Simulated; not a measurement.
CaF2 (begun as Ni2In type, now distorted Ni2In), DFT, PBE, all-electron LAPW, scalar-relativistic, on 2 threads of Intel(R) Xeon(R) 6975P-C (Granite Rapids) (shared host).

Command: `dft run input.yaml --threads 2 --pin off --max-ram 5120MiB --backend cpu --events-out ev --progress --plain --runs-dir out`

```yaml
crystal:
  lattice:
    - [3.8684955211, 0.0, 0.0]
    - [-1.9342477605, 3.3502153957, 0.0]
    - [0.0, 0.0, 5.9787529332]
  atoms:
    - { symbol: Ca, position: [0.3333333333, 0.6666666667, 0.25] }
    - { symbol: Ca, position: [0.6666666667, 0.3333333333, 0.75] }
    - { symbol: F, position: [0.0, 0.0, 0.0] }
    - { symbol: F, position: [0.0, 0.0, 0.5] }
    - { symbol: F, position: [0.3333333333, 0.6666666667, 0.75] }
    - { symbol: F, position: [0.6666666667, 0.3333333333, 0.25] }
kpoints:
  mp_grid: { grid: [10, 10, 7] }
  band_path:
    path:
      - [0.0, 0.0, 0.0]
      - [0.5, 0.0, 0.0]
      - [0.3333333333, 0.3333333333, 0.0]
      - [0.0, 0.0, 0.0]
      - [0.0, 0.0, 0.5]
      - [0.5, 0.0, 0.5]
      - [0.3333333333, 0.3333333333, 0.5]
      - [0.0, 0.0, 0.5]
      - [0.5, 0.0, 0.5]
    npoints: 14
scf:
  occupations: { method: fermi_dirac, width: 0.08 }
hamiltonian:
  xc: pbe
  pseudopotentials: { kind: all_electron, lapw: { basis_error: 0.001 } }
output:
  forces: true
  stress: true
  eigenvalues: true
  populations: true
  dos: { projected: true, de: 0.2, e_range: [-14, 8] }
```

**Question.** How large is the problem that the program sets up?

**Answer.** 56 irreducible k-points, 881 plane waves at Γ, 39 bands.

**Question.** About how long does it take, and how much memory?

**Answer.** 23 s of wall time for 9 SCF iterations, with a peak of 0.63 GiB. Times on shared machines scatter by tens of per cent.
